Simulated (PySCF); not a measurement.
Runs of PySCF 2.14.0 on COH2. The cell holds a molecule in a box, 4 atoms: a = 11.000 Å, b = 11.000 Å, c = 11.000 Å, α = 90.00°, β = 90.00°, γ = 90.00°. 

```tsv
task	level	three-body dispersion term	conv_tol	exxdiv	grid for exchange and correlation	three-centre integrals	gap on the mesh (eV)
atomic charges	HSE06+D3	no	1e-07 Ha	ewald	Becke, atom-centred	read from an earlier run's file	5.95
MP2 correlation energy	HF	-	1e-08 Ha	ewald	-	read from an earlier run's file	15.81
atomic charges	PBE	-	1e-07 Ha	-	Becke, atom-centred	-	3.79
atomic charges	r2SCAN	-	1e-07 Ha	-	Becke, atom-centred	read from an earlier run's file	4.38
CCSD(T) correlation energy	HF	-	1e-08 Ha	ewald	-	read from an earlier run's file	15.81
atomic charges	BP86+D3	no	1e-07 Ha	-	Becke, atom-centred	read from an earlier run's file	(b)
excitation energies (Tamm-Dancoff)	PBE0	-	1e-08 Ha	ewald	Becke, atom-centred	read from an earlier run's file	6.78
atomic charges	revTPSS+D3(OP)	no	1e-07 Ha	-	Becke, atom-centred	read from an earlier run's file	(a)
```

Alike in all rows: potentials or basis pob-tzvp-rev2 (all-electron); no spin polarisation; cell as given; k mesh 1 × 1 × 1; smearing fixed.

Task: Estimate the missing entries.

Result: (a) 4.24; (b) 3.81.

Caveats: this is a molecule in a periodic box at the Γ point, so its band gap is the HOMO-LUMO gap; the basis of atomic orbitals isn't converged, which shifts pressures, moduli and gaps; the basis is small and the box finite, so much correlation energy is missing and levels can be off by tenths of an eV (some runs); this program's HSE differs a little from the usual definition (some runs); the iterative solver can pass over a root and still report convergence (some runs).

Cost: 8 timed runs behind this (inputs of 4 atoms) needed 4.8 to 19 s of wall time each (median 6.8 s), on 2 threads of Intel Xeon at 2.7 GHz. The hosts were shared with other jobs, which can slow a run.
